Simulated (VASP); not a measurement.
# AlN (P4_2/mnm) in VASP: further runs, part 2 of 2

VASP 6.6.1. The steps go on from the part before.

### 4 Single point, PBE

This run uses another cell than the first one, of 9.70 Å³/atom, 0.876 times its volume.

INCAR

```
SYSTEM = AlN
PREC     = Accurate       ! precision mode
ENCUT    = 520            ! plane-wave cutoff, eV
EDIFF    = 1E-6           ! SCF threshold, eV
ISMEAR   = 0              ! smearing method
SIGMA    = 0.1            ! smearing width, eV
LREAL    = .FALSE.        ! projectors in reciprocal space
LASPH    = .TRUE.         ! aspherical terms in the spheres
NELM     = 100            ! most SCF steps
ALGO     = Fast           ! electronic algorithm
ISIF     = 2              ! what is computed and relaxed
LWAVE    = .FALSE.        ! write WAVECAR
LCHARG   = .FALSE.        ! write CHGCAR
GGA      = PE             ! functional
NBANDS   = 26             ! bands
```

KPOINTS

```
regular mesh
0
G
  4 4 6
  0 0 0
```

POSCAR

```
AlN
1.0
    5.0571006600      0.0000000000      0.0000000000
    0.0000000000      5.0571006600      0.0000000000
    0.0000000000      0.0000000000      3.0351568300
Al N
4 4
Direct
    0.6804985700      0.6804985700      0.0000000000
    0.1804985700      0.8195014300      0.5000000000
    0.8195014300      0.1804985700      0.5000000000
    0.3195014300      0.3195014300      0.0000000000
    0.8195014300      0.8195014300      0.5000000000
    0.1804985700      0.1804985700      0.5000000000
    0.6804985700      0.3195014300      0.0000000000
    0.3195014300      0.6804985700      0.0000000000
```

Potentials or basis: VASP PAW PBE potentials, release 64 (Al, N).

Run with:

```console
$ cat potpaw_PBE.64/Al/POTCAR potpaw_PBE.64/N/POTCAR > POTCAR
$ mpirun -np 1 vasp_std > vasp.out
```

OUTCAR:

```text
SYSTEM = AlN
   PREC = Accurate
   ENCUT = 520
   EDIFF = 1E-6
   ISMEAR = 0
   LREAL = .FALSE.
   LASPH = .TRUE.
   NELM = 100
   ISIF = 2
   GGA = PE

 ion  position               nearest neighbor table
   1  0.680  0.680  0.000-   5 1.81   5 1.81   8 1.83   7 1.83   4 2.58   3 3.03   2 3.03   3 3.03
                             2 3.03   3 3.03   3 3.03   2 3.03   2 3.03
   2  0.180  0.820  0.500-   8 1.81   8 1.81   5 1.83   6 1.83   3 2.58   1 3.03   1 3.03   4 3.03
                             4 3.03   4 3.03   4 3.03   1 3.03   1 3.03
   3  0.820  0.180  0.500-   7 1.81   7 1.81   5 1.83   6 1.83   2 2.58   1 3.03   1 3.03   4 3.03
                             4 3.03   1 3.03   1 3.03   4 3.03   4 3.03
   4  0.320  0.320  0.000-   6 1.81   6 1.81   8 1.83   7 1.83   1 2.58   2 3.03   2 3.03   3 3.03
                             3 3.03   2 3.03   2 3.03   3 3.03   3 3.03
   5  0.820  0.820  0.500-   1 1.81   1 1.81   3 1.83   2 1.83
   6  0.180  0.180  0.500-   4 1.81   4 1.81   2 1.83   3 1.83
   7  0.680  0.320  0.000-   3 1.81   3 1.81   4 1.83   1 1.83
   8  0.320  0.680  0.000-   2 1.81   2 1.81   4 1.83   1 1.83

  LATTYP: Found a simple tetragonal cell.
 ALAT       =     5.0571006600
 C/A-ratio  =     0.6001772624

  Lattice vectors:
[... 204 lines left out ...]
      1      -8.9936      2.00000
      2      -6.5359      2.00000
      3      -6.5359      2.00000
      4      -6.3779      2.00000
      5       0.7292      2.00000
      6       1.3457      2.00000
[... 685 lines left out ...]
     25      18.9715      0.00000
     26      19.0722      0.00000

------------------------ aborting loop because EDIFF is reached ----------------------------------------

  FORCE on cell =-STRESS in cart. coord.  units (eV):
  Direction    XX          YY          ZZ          XY          YZ          ZX
  --------------------------------------------------------------------------------------
  -------------------------------------------------------------------------------------
  Total       16.7281382     16.7281382     12.1804370      0.0000000      0.0000000      0.0000000
  in kB      345.2819351    345.2819351    251.4138046      0.0000000      0.0000000      0.0000000
  external PRESSURE =     313.9925583 kB  Pullay stress =       0.0000000 kB

 VOLUME and BASIS-vectors are now :
 -----------------------------------------------------------------------------
  energy-cutoff  :      520.00
  volume of cell :       77.62
      direct lattice vectors                 reciprocal lattice vectors
     5.057100660  0.000000000  0.000000000     0.197741763  0.000000000  0.000000000
     0.000000000  5.057100660  0.000000000     0.000000000  0.197741763  0.000000000
     0.000000000  0.000000000  3.035156830     0.000000000  0.000000000  0.329472267

 POSITION                                       TOTAL-FORCE (eV/Angst)
 -----------------------------------------------------------------------------------
      3.44135      3.44135      0.00000         0.289656      0.289656     -0.000000
      0.91280      4.14430      1.51758         0.289656     -0.289656      0.000000
      4.14430      0.91280      1.51758        -0.289656      0.289656     -0.000000
      1.61575      1.61575      0.00000        -0.289656     -0.289656      0.000000
      4.14430      4.14430      1.51758        -0.967433     -0.967433     -0.000000
      0.91280      0.91280      1.51758         0.967433      0.967433     -0.000000
      3.44135      1.61575      0.00000         0.967433     -0.967433     -0.000000
      1.61575      3.44135      0.00000        -0.967433      0.967433     -0.000000
 -----------------------------------------------------------------------------------
    total drift:                                0.000000      0.000000      0.000000

  FREE ENERGIE OF THE ION-ELECTRON SYSTEM (eV)
  ---------------------------------------------------
  free  energy   TOTEN  =       -58.2541677772 eV

  energy  without entropy=      -58.2541677772  energy(sigma->0) =      -58.25416778
```

Run time: 29 s. Hardware: 1 thread of Intel Xeon Platinum 8488C (Sapphire Rapids), shared host; peak memory 0.2 GiB.

What came out:

```
Free energy            : -58.2542 eV
Pressure               : 31.4 GPa
Largest force          : 1.368 eV/Å
Band gap on the k mesh : 4.51 eV, direct
```

Forces in eV/Å, atoms in the order of the input:
```
Al   0.290  0.290  0.000
Al   0.290 -0.290  0.000
Al  -0.290  0.290  0.000
Al  -0.290 -0.290  0.000
N   -0.967 -0.967  0.000
N    0.967  0.967  0.000
N    0.967 -0.967  0.000
N   -0.967  0.967  0.000
```

Stress tensor (GPa, compression positive):
```
34.53  0.00  0.00
 0.00 34.53  0.00
 0.00  0.00 25.14
```

Levels at points of the mesh, in eV from the valence-band top:
```csv
k point,band 14,band 15,band 16,band 17,band 18,band 19
"(0.00, 0.00, 0.00)",-0.15,0.00,0.00,4.51,6.14,7.26
"(0.50, 0.00, 0.00)",-0.74,-0.70,-0.70,6.31,6.31,7.02
"(0.50, 0.50, 0.00)",-1.10,-0.89,-0.89,6.51,6.51,6.71
"(0.00, 0.00, 0.50)",-1.95,-1.39,-1.39,6.35,6.35,7.99
"(0.50, 0.00, 0.50)",-1.58,-0.50,-0.50,6.64,6.64,7.20
"(0.50, 0.50, 0.50)",-1.32,-1.12,-1.12,5.45,5.45,6.67
```

Caveat: the pressure on the cell as given is tens of GPa; forces of over 1 eV/Å show positions far from the minimum, so gaps and moduli don't describe the material at rest.

### 5 Overview

| task | cell | k mesh | cutoff (eV) | smearing | gap on the mesh (eV) | pressure (GPa) |
| --- | --- | --- | --- | --- | --- | --- |
| single point | P4_2/mnm, 11.08 Å³/atom | 4 × 4 × 8 | 520 | gaussian 0.02 eV | 3.75 | -0.2 |
| relaxation of cell and atoms | relaxed | 4 × 4 × 8 | 600 | gaussian 0.02 eV | 3.76 | 0.0 |
| single point | P4_2/mnm, 9.7 Å³/atom | 4 × 4 × 6 | 520 | gaussian 0.1 eV | 4.51 | 31.4 |

Alike in all rows: level PBE; potentials or basis VASP PAW PBE potentials, release 64 (Al, N); no spin polarisation.

Caveats: the pressure on the cell as given is tens of GPa (some runs); forces of over 1 eV/Å show positions far from the minimum, so gaps and moduli don't describe the material at rest (some runs).

Absolute energies hang on the potentials; compare differences alone.
